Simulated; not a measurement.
Method: DFT PBE, scalar-relativistic, plane waves, PAW. All cells share a 420 eV cutoff and Γ-centred k meshes spaced at most about 0.3 Å⁻¹ (about 0.25 or finer for metals, 2π included). No spin polarisation.

All energies are static (0 K, no zero-point motion).

Compare these two cells of Cd3SO2, each relaxed at this level.

A.

```yaml
crystal:
  lattice:
    - [5.90931, 0.00000, 0.00000]
    - [0.00000, 3.47111, 0.00000]
    - [-2.89974, 0.00000, 5.21440]
  atoms:
    - { symbol: Cd, position: [0.33718, 0.50000, 0.87909] }
    - { symbol: Cd, position: [0.12253, 0.00000, 0.28454] }
    - { symbol: Cd, position: [0.71344, 0.00000, 0.59042] }
    - { symbol: S, position: [0.78556, 0.50000, 0.27866] }
    - { symbol: O, position: [0.42548, 0.50000, 0.55560] }
    - { symbol: O, position: [0.11581, 0.00000, 0.91167] }
```

B.

```yaml
crystal:
  lattice:
    - [-1.90687, 5.74465, 2.66318]
    - [1.90687, -5.74465, 2.66318]
    - [1.90687, 5.74465, -2.66318]
  atoms:
    - { symbol: Cd, position: [0.46070, 0.27700, 0.18370] }
    - { symbol: Cd, position: [0.09330, 0.27700, 0.81630] }
    - { symbol: Cd, position: [0.69151, 0.19151, 0.50000] }
    - { symbol: S, position: [0.00578, 0.00578, 0.00000] }
    - { symbol: O, position: [0.67113, 0.99935, 0.67178] }
    - { symbol: O, position: [0.32758, 0.99935, 0.32822] }
```

Problem. Which form is favoured at zero pressure, and by what margin per atom?

Solution. B is lower, by 69 meV/atom. A has space group Pm (No. 6), 17.8 Å³/atom and no gap on its mesh; B has S and O ordered on zinc blende sites, space group Imm2 (No. 44), 19.4 Å³/atom and no gap. Counting O or S atoms around Cd (for each partner element, those within 1.25 times its shortest distance or 1.15 times the sum of covalent radii, where it is the nearest in units of that sum or under 1.3; a slash parts the counts of unlike sites), A has Cd 4/5 and B has Cd 4. The lower one is the more open, so pressure narrows the difference. In A, Cd on its first site has 3 O at 2.23–2.24 Å and 1 S at 2.56 Å; around S lie 5 Cd at 2.56–2.72 Å; around O on its first site lie 1 Cd at 2.23 Å and 4 Cd at 2.37–2.45 Å; 3 more sites not described. In B, around Cd on a site of symmetry m lie 3 O at 2.22–2.25 Å and 1 S at 2.56 Å; around S lie 4 Cd at 2.54–2.56 Å; around O lie 4 Cd at 2.22–2.25 Å; 1 more site not described. Both come from invented guesses. The lowest form computed isn't among them: it has S and O ordered on wurtzite sites, space group Cmc2_1 (No. 36), 19.4 Å³/atom and lies 22 meV/atom below the best shown.

The zero gap of Pm, Imm2 may come from the functional, which often closes small gaps. Cells relaxed within their symmetry can be saddle points. Some candidate types were left out of the draw beforehand, so a known form may be missing.
